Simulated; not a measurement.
Method: DFT PBE, scalar-relativistic, plane waves, PAW. Cutoff 420 eV, Γ-centred meshes of about 0.25 Å⁻¹ or finer for metals and 0.3 Å⁻¹ for insulators (2π included), Gaussian smearing. No spin polarisation.

Relaxed forms of Zn2CdSeS2:

Cell 1.

```
Zn Cd Se S
1.0
     4.00126    0.00000    0.00000
    -2.00063    3.46520    0.00000
     0.00000    0.00000    9.99607
Zn Cd Se S
2 1 1 2
Cartesian
  0.0000 2.3101 3.4204
  2.0006 1.1551 6.4873
  0.0000 0.0000 0.1533
  2.0006 1.1551 8.9549
  0.0000 0.0000 2.6969
  0.0000 2.3101 5.7763
```

Cell 2.

```
Zn Cd Se S
1.0
     6.07229   -3.47683    0.00000
     6.07229    3.47683    0.00000
     0.00000    0.00000    6.53649
Zn Cd Se S
4 2 2 4
Direct
  0.16619 0.48213 0.00476
  0.51787 0.83381 0.00476
  0.83381 0.51787 0.50476
  0.48213 0.16619 0.50476
  0.81708 0.18292 0.98620
  0.18292 0.81708 0.48620
  0.19115 0.80885 0.89465
  0.80885 0.19115 0.39465
  0.83530 0.52339 0.86731
  0.47661 0.16470 0.86731
  0.16470 0.47661 0.36731
  0.52339 0.83530 0.36731
```

Cell 3.

```
Zn Cd Se S
1.0
    -1.99523    6.06823    2.85114
     1.99523   -6.06823    2.85114
     1.99523    6.06823   -2.85114
Zn Cd Se S
2 1 1 2
Direct
  0.68236 0.00675 0.67561
  0.33114 0.00675 0.32439
  0.98049 0.98049 0.00000
  0.28412 0.78412 0.50000
  0.55834 0.73595 0.82239
  0.91356 0.73595 0.17761
```

Task: How do gap and energy differ between these forms?

Result: Gaps on the mesh: 1.38 eV for cell 2, 1.11 eV for cell 3, 0.66 eV for cell 1. Lowest in energy is cell 2; cell 3 lies 10 meV/atom higher and cell 1 lies 42 meV/atom higher. The lowest form also has the widest gap. Counting S or Se atoms around Cd and Zn (for each partner element, those within 1.25 times its shortest distance or 1.15 times the sum of covalent radii, where it is the nearest in units of that sum or under 1.3): cell 1 (P3m1, 23.1 Å³/atom) has Zn 4, Cd 4; cell 2 (Cmc2_1, 23.0 Å³/atom) has Zn 4, Cd 4; cell 3 (Imm2, 23.0 Å³/atom) has Zn 4, Cd 4.

Gaps are read on each cell's k mesh and can be smaller between its points; Kohn–Sham gaps at this level usually fall short of measured ones. With atoms moved at random, cell 2 came back. Cell 1 and cell 3 had no clear such test and can be saddle points. Some candidate types were left out of the draw beforehand, so a known form may be missing.

Cost: 3 of the runs behind this (PBE cell relaxation; inputs of 6 to 12 atoms) needed 4.5 to 9.8 min of wall time each, on one thread of Intel Xeon at 2.5 GHz (Skylake/Cascade Lake). Launch command: `dft run input.yaml --threads 1 --pin off --max-ram 2560MiB --backend cpu --events-out ev --progress --plain --runs-dir out`. The hosts were shared with other jobs. The program was a development build.
